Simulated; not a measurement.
## Two states of Mn$_{3}$N

```
N Mn
1.0
     4.15116    0.12385   -0.05164
     0.12385    4.21990    0.04117
    -0.05164    0.04117    4.08116
N Mn
1 3
Direct
  0.51221 0.49875 0.50608
  0.98564 0.51800 0.49397
  0.50516 0.01810 0.50773
  0.50640 0.49183 0.00245
```

The numbers come from plane-wave PAW DFT: r2SCAN, 500 eV, 4×4×5 (shifted by 0, 0.5, 0 steps) k points, fermi-dirac occupations (width 0.1 eV). Nothing was relaxed.

State A: Mn2 up, Mn3 up, Mn4 down (collinear spin). State B: Mn2 down, Mn3 up, Mn4 up (collinear spin).

Question: Compare the two self-consistent states.

Answer: State A is lower by 3.1 meV an atom at zero smearing; in free energy at this smearing B lies +3.6 meV an atom from A. So small a gap isn't resolved on this mesh where a state is a metal.

| state | free energy (meV/atom) | largest moment in a small sphere (μB) | net moment (μB/cell) | gap on mesh (eV) | pressure (GPa) | largest force (eV/Å) |
| --- | --- | --- | --- | --- | --- | --- |
| A | 0.0 | 3.58 | 4.06 | metal | -8.2 | 1.05 |
| B | 3.6 | 3.58 | 3.92 | metal | -8.2 | 0.93 |

Origin: a cell with a point defect, so it need not be a known compound. Caveats: semilocal functionals often miss the gap of such magnets; the k mesh is coarse if the cell is a metal.

Two timed runs behind this (inputs of 4 atoms) needed 2.2 min of wall time each, on one thread (processor not recorded). The program was a development build.
